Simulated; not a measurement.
**4 guesses for ScAl2N3 and where they end**

These are results of an electronic-structure code, DFT PBE, scalar-relativistic, plane waves, PAW, not measurements. All cells share a 420 eV cutoff and Γ-centred k meshes spaced at most about 0.3 Å⁻¹ (2π included). No spin polarisation in the final relaxations.

Each guess was relaxed in cell and atoms at zero pressure, within the symmetry of its start. All energies are static (0 K, no zero-point motion). Coordination counts N atoms around Al and Sc (those within 1.25 times the shortest such distance or 1.15 times the sum of covalent radii). For orderings, «n of Z unlike» gives the unlike atoms among the Z nearest shared sites at the start, averaged over those sites.

```
guess                                     made from  start group  V start (Å³/atom)  end group  V end (Å³/atom)  coordination at the end  gap on mesh (eV)  E over the lowest end (meV/atom)
    1     Sc/Al on wurtzite sites, 6.0 of 12 unlike         P31m               13.4       P31m             11.9               Sc 4, Al 4              3.47                                 0
    2    Sc/Al on rock salt sites, 5.3 of 12 unlike       I4/mmm               13.4     I4/mmm              9.6               Sc 6, Al 6              0.73                                87
    3     Sc/Al on wurtzite sites, 4.0 of 12 unlike       P6_3mc               13.4     P6_3mc             11.9               Sc 4, Al 4              3.22                                19
    4  Sc/Al on zinc blende sites, 4.0 of 12 unlike         P3m1               13.4          ?                ?                        ?                 ?                                 ?
```

Guess 4 as it starts:

```
Sc Al N
1.0
     3.36110    0.00000    0.00000
    -1.68055    2.91080    0.00000
     0.00000    0.00000    8.23298
Sc Al N
1 2 3
Cartesian
  0.0000 0.0000 0.0000
  0.0000 1.9405 5.4887
  1.6805 0.9703 2.7443
  0.0000 1.9405 7.5469
  1.6805 0.9703 4.8026
  0.0000 0.0000 2.0582
```

Q: Predict the end of this guess and its energy over the lowest end.

A: It ends in Sc and Al ordered on zinc blende sites, space group P3m1 (No. 156), with a = 3.216 Å, c = 8.002 Å, 11.9 Å³/atom and a gap of 2.94 eV; its coordination is Sc 4, Al 4. It lies 55 meV/atom over the lowest end, above guess 3 and below guess 2. Counting N atoms around Al and Sc, this end and the lowest (guess 1) both have Sc 4, Al 4.

```cif
data_structure
_symmetry_space_group_name_H-M 'P3m1'
_symmetry_Int_Tables_number 156
_cell_length_a 3.2157
_cell_length_b 3.2157
_cell_length_c 8.0023
_cell_angle_alpha 90.000
_cell_angle_beta 90.000
_cell_angle_gamma 120.000
_cell_volume 71.66
loop_
_atom_site_label
_atom_site_type_symbol
_atom_site_symmetry_multiplicity
_atom_site_Wyckoff_symbol
_atom_site_fract_x
_atom_site_fract_y
_atom_site_fract_z
_atom_site_occupancy
Sc1 Sc 1 a 0.00000 0.00000 0.99963 1
Al1 Al 1 b 0.33333 0.66667 0.65857 1
Al2 Al 1 c 0.66667 0.33333 0.34427 1
N1 N 1 b 0.33333 0.66667 0.89640 1
N2 N 1 c 0.66667 0.33333 0.58328 1
N3 N 1 a 0.00000 0.00000 0.26785 1
```

Energies over the elements count from the elements' standard structures at the same level (N₂ as a molecule), with no fitted energy shifts.

Q: Is the lowest end bound against the elements?

A: Yes: its formation energy is −1.396 eV/atom. It lies below the elements, which doesn't yet make it stable against other compounds or structures.

Kohn–Sham gaps at this level usually fall short of measured ones. Cells relaxed within their symmetry can be saddle points. A lower structure may well exist outside this small set. Some structure types and database cells were kept out of the candidates from the start, so a known form may be missing.

Run times: 4 of the runs behind this (PBE cell relaxation; inputs of 6 to 12 atoms) needed 84 s to 2.7 min of wall time each, on one thread of Intel Xeon at 2.5 GHz (Skylake/Cascade Lake). Launch command: `dft run input.yaml --threads 1 --pin off --max-ram 2560MiB --backend cpu --events-out ev --progress --plain --runs-dir out`. The hosts were shared with other jobs. The program was a development build.
